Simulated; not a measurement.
# RuSe2 (element-swapped structure): how the settings move a single-point run

Aim: see which settings change the result for RuSe2 (element-swapped structure), by how much, and at what cost.

Program: an electronic-structure code. Level of theory: reference: DFT PBEsol, plane waves, PAW, scalar-relativistic, no spin polarisation. These are calculated values, not measurements.

### Step 1. The system as given

It takes space group P2_1/c (No. 14, monoclinic). The conventional cell has a = 4.137 Å, b = 5.658 Å, c = 6.659 Å, α = 90.00°, β = 121.44°, γ = 90.00°. Ru (site symmetry -1) has 6 Se at 2.38 to 2.87 Å as nearest neighbours. Se (site symmetry 1) is surrounded by 3 Ru at 2.38 to 2.87 Å.

Coordinates:

```
CELL_PARAMETERS angstrom
5.72021 0.00000 0.00000
0.00000 5.65790 0.00000
-0.48057 0.00000 4.10949
ATOMIC_POSITIONS crystal
Ru 0.00000 0.00000 0.00000
Ru 0.50000 0.50000 0.50000
Se 0.30000 0.30000 0.04400
Se 0.20000 0.80000 0.45600
Se 0.70000 0.70000 0.95600
Se 0.80000 0.20000 0.54400
```

### Step 2. Reference

The input, input.yaml:

```yaml
crystal:
  lattice:
    - [5.720211, 0.0, 0.0]
    - [0.0, 5.657899, 0.0]
    - [-0.480572, 0.0, 4.109492]
  atoms:
    - { symbol: Ru, position: [0.0, 0.0, 0.0] }
    - { symbol: Ru, position: [0.5, 0.5, 0.5] }
    - { symbol: Se, position: [0.3, 0.3, 0.044] }
    - { symbol: Se, position: [0.2, 0.8, 0.456] }
    - { symbol: Se, position: [0.7, 0.7, 0.956] }
    - { symbol: Se, position: [0.8, 0.2, 0.544] }
  symmetry: { tolerance: 0.0003 }
kpoints:
  mp_grid: { grid: [3, 3, 5], shift: [0, 0, 0] }
magnetization:
  spin_polarized: false
scf:
  occupations: { method: fermi_dirac }
hamiltonian:
  pseudopotentials: { kind: paw }
  xc: pbesol
basis:
  ecutwfc: 420
output:
  forces: true
  stress: true
  eigenvalues: true
```

Command:

```sh
dft run input.yaml --threads 1 --pin off --max-ram 2560MiB --backend cpu --events-out ev --progress --plain --runs-dir out
```

What it wrote (excerpt; [...] marks lines left out):

```text
Warning: RAYON_NUM_THREADS=1 ignored (pool sized by the plan → 1); use --threads N
[...]
Pseudopotentials: kind: paw
Pseudopotential: Ru, paw, valence charge 16, recommended cutoff 420 eV (normal), Ru.paw
Pseudopotential: Se, paw, valence charge 16, recommended cutoff 420 eV (normal), Se.paw
Functional definition: PBEsol
[...]
Crystal: 6 atoms, lattice volume = 133.001 Å³
Basis set: ecut = 420 eV, 2623 PW (Γ), exchange–correlation on 80×80×60 points (8 copies of the dense FFT grid, shifted against one another)
Bands: 58, of which v1, the nominal top of the filled ones, is band 48 counted from 1 (47 counted from 0)
Symmetry: 4 space group operations
Space group: P21/c (ITA 14), of the structure as read, at distance tolerance 1.5e-3 Å
k-points: 16 of 45
[...]
SCF iter   1: F=—  HF=-33329.197608 eV  |F-HF|=—  |Δ(HF+E_count)|=         —  Δρ=9.03e-3  dr2=1.48e-1  ethr=1.77e-3  ⟨swp⟩=5.9  Hψ=3186  notcnv=0  defer=1
[...]
SCF iter   7: F=-33329.180253 eV  HF=-33329.180253 eV  |F-HF|=5.34e-9  |Δ(HF+E_count)|=   9.25e-8  Δρ=2.40e-6  dr2=8.62e-9  ethr=1.04e-10  ⟨swp⟩=8.4  Hψ=3228  notcnv=0
[...]
SCF converged after 7 iterations
Free energy (F): -33329.180253 eV
[...]
E sigma→0 (E₀):  -33329.104678 eV
Entropy (-TS):   -0.151150 eV (-25.192 meV/atom)
Fermi energy:    10.286705 eV
[...]
--- Forces (eV/Å), atoms counted from 1 ---
  atom   1  Ru    -0.00000000     0.00000000     0.00000000
  atom   2  Ru     0.00000000     0.00000000    -0.00000000
  atom   3  Se     0.35562872     0.24677922    -1.15423071
  atom   4  Se    -0.35562872     0.24677922     1.15423071
  atom   5  Se    -0.35562872    -0.24677922     1.15423071
  atom   6  Se     0.35562872    -0.24677922    -1.15423071
[...]
--- Stress (GPa, compression-positive) ---
       -5.015828      -0.000000       7.804203
       -0.000000      -3.726364      -0.000000
        7.804204      -0.000000      -8.680635
  P = ⅓ Tr σ = -5.8076 GPa (-58.076 kbar)
--- Band table (eV; the first three rows and the last of 16) ---
[...]
```

Run time: 6 s. Hardware: 1 thread of Arm Neoverse V2, shared host; peak memory 0.41 GiB.

### Step 3. Changed: occupations.method methfessel_paxton, occupations.width 0.001, scf.algorithm direct_min, xc_grid 3

Edit input.yaml of step 2 so:

```diff
@@ -18,3 +18,4 @@
 scf:
-  occupations: { method: fermi_dirac }
+  occupations: { method: methfessel_paxton, width: 0.001 }
+  algorithm: direct_min
 hamiltonian:
@@ -24,2 +25,3 @@
   ecutwfc: 420
+  xc_grid: 3
 output:
```

Command:

```sh
dft run input.yaml --threads 1 --pin off --max-ram 2560MiB --backend cpu --events-out ev --progress --plain --runs-dir out
```

What it wrote (excerpt; [...] marks lines left out):

```text
Warning: RAYON_NUM_THREADS=1 ignored (pool sized by the plan → 1); use --threads N
[...]
[... 4 set-up lines as earlier in the session ...]
[...]
Crystal: 6 atoms, lattice volume = 133.001 Å³
Basis set: ecut = 420 eV, 2623 PW (Γ), exchange–correlation on 120×120×90 points (27 copies of the dense FFT grid, shifted against one another)
Bands: 58, of which v1, the nominal top of the filled ones, is band 48 counted from 1 (47 counted from 0)
[... 2 set-up lines as earlier in the session ...]
k-points: 16 of 45
[...]
SCF iter   1: F=—  HF=-33329.133557 eV  |F-HF|=—  |Δ(HF+E_count)|=         —  Δρ=9.08e-3  dr2=1.38e-1  ethr=1.77e-3  ⟨swp⟩=7.4  Hψ=3584  notcnv=0
[...]
SCF converged after 8 iterations
Stability not checked: this state was not tested for a lower state beside it, because cold or Methfessel-Paxton smearing, or corrected tetrahedra, fill the levels in a way that the test cannot read (fill_not_monotonic; see scf.lower_state_search)
Free energy (F): -33329.115948 eV
[...]
E sigma→0 (E₀):  -33329.115945 eV
Entropy (-TS):   -0.000013 eV (-0.002 meV/atom)
Fermi energy:    10.328729 eV
[...]
--- Forces (eV/Å), atoms counted from 1 ---
  atom   1  Ru     0.00000000     0.00000000     0.00000000
  atom   2  Ru     0.00000000     0.00000000     0.00000000
  atom   3  Se     0.34761452     0.26320304    -1.13337605
  atom   4  Se    -0.34761452     0.26320304     1.13337605
  atom   5  Se    -0.34761452    -0.26320304     1.13337605
  atom   6  Se     0.34761452    -0.26320304    -1.13337605
[...]
--- Stress (GPa, compression-positive) ---
       -5.135860      -0.000000       7.848390
       -0.000000      -3.946624      -0.000000
        7.848390      -0.000000      -8.638749
  P = ⅓ Tr σ = -5.9071 GPa (-59.071 kbar)
--- Band table (eV; the first three rows and the last of 16) ---
[...]
```

Wall time 36 s (1 thread of Arm Neoverse V2, shared host); peak memory 0.63 GiB.

Changing the smearing, solver and numerical grids moves the energy by -1.9 meV/atom (σ→0 values). Cost: 8 SCF cycles against 7, 36 s against 6 s.

### Step 4. Variant: mp_grid.grid [4, 4, 6]

Edit input.yaml of step 2 so:

```diff
@@ -14,3 +14,3 @@
 kpoints:
-  mp_grid: { grid: [3, 3, 5], shift: [0, 0, 0] }
+  mp_grid: { grid: [4, 4, 6], shift: [0, 0, 0] }
 magnetization:
```

Command:

```sh
dft run input.yaml --threads 1 --pin off --max-ram 2560MiB --backend cpu --events-out ev --progress --plain --runs-dir out
```

What it wrote (excerpt; [...] marks lines left out):

```text
Warning: RAYON_NUM_THREADS=1 ignored (pool sized by the plan → 1); use --threads N
[...]
[... 4 set-up lines as earlier in the session ...]
[...]
Crystal: 6 atoms, lattice volume = 133.001 Å³
Basis set: ecut = 420 eV, 2623 PW (Γ), exchange–correlation on 80×80×60 points (8 copies of the dense FFT grid, shifted against one another)
Bands: 58, of which v1, the nominal top of the filled ones, is band 48 counted from 1 (47 counted from 0)
[... 2 set-up lines as earlier in the session ...]
k-points: 42 of 96
[...]
SCF iter   1: F=—  HF=-33329.199887 eV  |F-HF|=—  |Δ(HF+E_count)|=         —  Δρ=8.50e-3  dr2=1.29e-1  ethr=1.77e-3  ⟨swp⟩=5.9  Hψ=8329  notcnv=0  defer=9
[...]
SCF iter   6: F=-33329.184995 eV  HF=-33329.184994 eV  |F-HF|=6.39e-8  |Δ(HF+E_count)|=   1.45e-8  Δρ=1.01e-5  dr2=9.68e-8  ethr=1.04e-10  ⟨swp⟩=7.1  Hψ=11099  notcnv=0
[...]
SCF converged after 6 iterations
Free energy (F): -33329.184995 eV
[...]
E sigma→0 (E₀):  -33329.109766 eV
Entropy (-TS):   -0.150457 eV (-25.076 meV/atom)
Fermi energy:    10.284304 eV
[...]
--- Forces (eV/Å), atoms counted from 1 ---
  atom   1  Ru    -0.00000000     0.00000000     0.00000000
  atom   2  Ru     0.00000000    -0.00000000     0.00000000
  atom   3  Se     0.38008711     0.25896843    -1.18877946
  atom   4  Se    -0.38008711     0.25896843     1.18877946
  atom   5  Se    -0.38008711    -0.25896843     1.18877946
  atom   6  Se     0.38008711    -0.25896843    -1.18877946
[...]
--- Stress (GPa, compression-positive) ---
       -5.083712      -0.000000       7.820558
       -0.000000      -3.673710      -0.000000
        7.820558      -0.000000      -8.660283
  P = ⅓ Tr σ = -5.8059 GPa (-58.059 kbar)
--- Band table (eV; the first three rows and the last of 42) ---
[...]
```

It took 14 s on 1 thread of Arm Neoverse V2, shared host; peak memory 0.51 GiB.

Changing the k-point mesh moves the energy by -0.8 meV/atom, and the largest force goes from 1.23 to 1.27 eV/Å. The energy is not variational in the mesh, so the sign tells nothing. Cost: 6 SCF cycles against 7, 14 s against 6 s.

### Step 5. Variant: xc rpbe

Edit input.yaml of step 2 so:

```diff
@@ -21,3 +21,3 @@
   pseudopotentials: { kind: paw }
-  xc: pbesol
+  xc: rpbe
 basis:
```

Command:

```sh
dft run input.yaml --threads 1 --pin off --max-ram 2560MiB --backend cpu --events-out ev --progress --plain --runs-dir out
```

What it wrote (excerpt; [...] marks lines left out):

```text
Warning: RAYON_NUM_THREADS=1 ignored (pool sized by the plan → 1); use --threads N
[...]
[... 3 set-up lines as earlier in the session ...]
Functional definition: RPBE
[...]
Crystal: 6 atoms, lattice volume = 133.001 Å³
Basis set: ecut = 420 eV, 2623 PW (Γ), exchange–correlation on 80×80×60 points (8 copies of the dense FFT grid, shifted against one another)
Bands: 58, of which v1, the nominal top of the filled ones, is band 48 counted from 1 (47 counted from 0)
[... 2 set-up lines as earlier in the session ...]
k-points: 16 of 45
[...]
SCF iter   1: F=—  HF=-33671.834461 eV  |F-HF|=—  |Δ(HF+E_count)|=         —  Δρ=5.46e-3  dr2=3.01e-2  ethr=1.77e-3  ⟨swp⟩=5.8  Hψ=3180  notcnv=0  defer=1
[...]
SCF iter   7: F=-33671.835850 eV  HF=-33671.835850 eV  |F-HF|=3.46e-9  |Δ(HF+E_count)|=   1.38e-7  Δρ=2.51e-6  dr2=7.28e-9  ethr=1.04e-10  ⟨swp⟩=8.4  Hψ=3443  notcnv=0
[...]
SCF converged after 7 iterations
Free energy (F): -33671.835850 eV
[...]
E sigma→0 (E₀):  -33671.761635 eV
Entropy (-TS):   -0.148430 eV (-24.738 meV/atom)
Fermi energy:    10.522089 eV
[...]
--- Forces (eV/Å), atoms counted from 1 ---
  atom   1  Ru     0.00000000     0.00000000     0.00000000
  atom   2  Ru     0.00000000     0.00000000    -0.00000000
  atom   3  Se     0.37886092     0.24818097    -1.31369532
  atom   4  Se    -0.37886092     0.24818097     1.31369532
  atom   5  Se    -0.37886092    -0.24818097     1.31369532
  atom   6  Se     0.37886092    -0.24818097    -1.31369532
[...]
--- Stress (GPa, compression-positive) ---
        1.440428      -0.000000       8.592293
       -0.000000       2.900878      -0.000000
        8.592296      -0.000000      -1.889329
  P = ⅓ Tr σ = 0.8173 GPa (8.173 kbar)
--- Band table (eV; the first three rows and the last of 16) ---
[...]
```

It took 5.9 s on 1 thread of Arm Neoverse V2, shared host; peak memory 0.41 GiB.

After a change of functional the difference of the totals has no physical meaning; the pressure goes from -5.8 to 0.8 GPa and the largest force goes from 1.23 to 1.39 eV/Å. At this fixed cell a higher pressure means that this functional prefers a larger volume than the reference.

### Step 6. A further run, with the input changed

Edit input.yaml of step 2 so:

```diff
@@ -19,2 +19,3 @@
   occupations: { method: fermi_dirac }
+  max_iter: 60
 hamiltonian:
@@ -28 +29,2 @@
   eigenvalues: true
+total_charge: -4
```

Command:

```sh
dft run input.yaml --threads 1 --pin off --max-ram 2560MiB --backend cpu --events-out ev --progress --plain --runs-dir out
```

What it wrote (excerpt; [...] marks lines left out):

```text
Warning: RAYON_NUM_THREADS=1 ignored (pool sized by the plan → 1); use --threads N
[...]
[... 4 set-up lines as earlier in the session ...]
[...]
Crystal: 6 atoms, lattice volume = 133.001 Å³
Basis set: ecut = 420 eV, 2623 PW (Γ), exchange–correlation on 80×80×60 points (8 copies of the dense FFT grid, shifted against one another)
Bands: 60, of which v1, the nominal top of the filled ones, is band 50 counted from 1 (49 counted from 0)
[... 2 set-up lines as earlier in the session ...]
k-points: 16 of 45
[...]
SCF iter   1: F=—  HF=-33298.589721 eV  |F-HF|=—  |Δ(HF+E_count)|=         —  Δρ=1.56e-1  dr2=3.68e1  ethr=1.77e-3  ⟨swp⟩=6.2  Hψ=3328  notcnv=0  defer=2
[...]
SCF iter  10: F=-33285.626824 eV  HF=-33285.626824 eV  |F-HF|=2.61e-8  |Δ(HF+E_count)|=   7.91e-8  Δρ=5.75e-6  dr2=5.16e-8  ethr=1.00e-10  ⟨swp⟩=10.6  Hψ=4260  notcnv=0
[...]
SCF converged after 10 iterations
Free energy (F): -33285.626824 eV
[...]
E sigma→0 (E₀):  -33285.521156 eV
Entropy (-TS):   -0.211335 eV (-35.222 meV/atom)
Fermi energy:    11.501470 eV
[...]
--- Forces (eV/Å), atoms counted from 1 ---
  atom   1  Ru     0.00000000     0.00000000     0.00000000
  atom   2  Ru     0.00000000    -0.00000000    -0.00000000
  atom   3  Se     0.39605644     0.26683432    -1.50155950
  atom   4  Se    -0.39605644     0.26683432     1.50155950
  atom   5  Se    -0.39605644    -0.26683432     1.50155950
  atom   6  Se     0.39605644    -0.26683432    -1.50155950
[...]
--- Stress (GPa, compression-positive) ---
       -1.645526      -0.000000       8.585309
       -0.000000      -0.138485       0.000000
        8.585307       0.000000      -2.077700
  P = ⅓ Tr σ = -1.2872 GPa (-12.872 kbar)
--- Band table (eV; the first three rows and the last of 16) ---
[...]
```

It took 8.2 s on 1 thread of Arm Neoverse V2, shared host; peak memory 0.42 GiB.

### Step 7. Can this result be trusted?

This run ends as converged. That alone doesn't make the input a sound one.

Look at the input: total_charge is -4. The net charge is not the one intended, so the run treats another number of electrons.

To undo it: delete total_charge (the default then holds).

A change of charge puts the total energy on another scale; the pressure goes from -5.8 to -1.3 GPa and the largest force goes from 1.23 to 1.58 eV/Å. A charged periodic cell is neutralised by a uniform background, so its energy and pressure also depend on the cell's size.

### Step 8. All runs together

```
                                                                                                  run     ending        energy change  pressure (GPa)  gap (eV)  force (eV/Å)  cycles   time
                                                                                            reference  converged                    0            -5.8      0.00          1.23       7    6 s
1: occupations.method methfessel_paxton, occupations.width 0.001, scf.algorithm direct_min, xc_grid 3  converged  -1.9 meV/atom (σ→0)            -5.9      0.00          1.21       8   36 s
                                                                            2: mp_grid.grid [4, 4, 6]  converged        -0.8 meV/atom            -5.8      0.00          1.27       6   14 s
                                                                                           3: xc rpbe  converged       not comparable             0.8      0.00          1.39       7  5.9 s
                                                                                   4: total_charge -4  converged       not comparable            -1.3      0.00          1.58      10  8.2 s
```

Residual by cycle in the longest SCF loop of each run; runs are numbered as in the table. The quantity is the density residual dr2, in eV.

```
cycle  reference    run 1   run 2    run 3   run 4
    1      0.148    0.138   0.129   0.0301    36.8
    2     0.0191   0.0504  0.0168  0.00366    5.11
    3     8.1e-4   2.5e-4  6.3e-4   6.0e-4   0.287
    4     3.0e-5   6.1e-7  2.4e-5   2.2e-5  0.0915
    5     3.0e-6   6.8e-8  2.5e-6   4.3e-6  0.0097
    6     1.1e-7   3.8e-9  9.7e-8   1.2e-7  8.9e-4
    7     8.6e-9  2.2e-11       -   7.3e-9  6.6e-5
    8          -  6.3e-11       -        -  6.6e-6
    9          -        -       -        -  6.9e-7
   10          -        -       -        -  5.2e-8
```

Of the variants the dearest is «occupations.method methfessel_paxton, occupations.width 0.001, scf.algorithm direct_min, xc_grid 3» (36 s), the cheapest «xc rpbe» (5.9 s), on a shared host. The reference leaves spin out although Ru can carry a moment, so its state need not be the lowest.

Caveats on the reference run: the structure is made up and not relaxed.
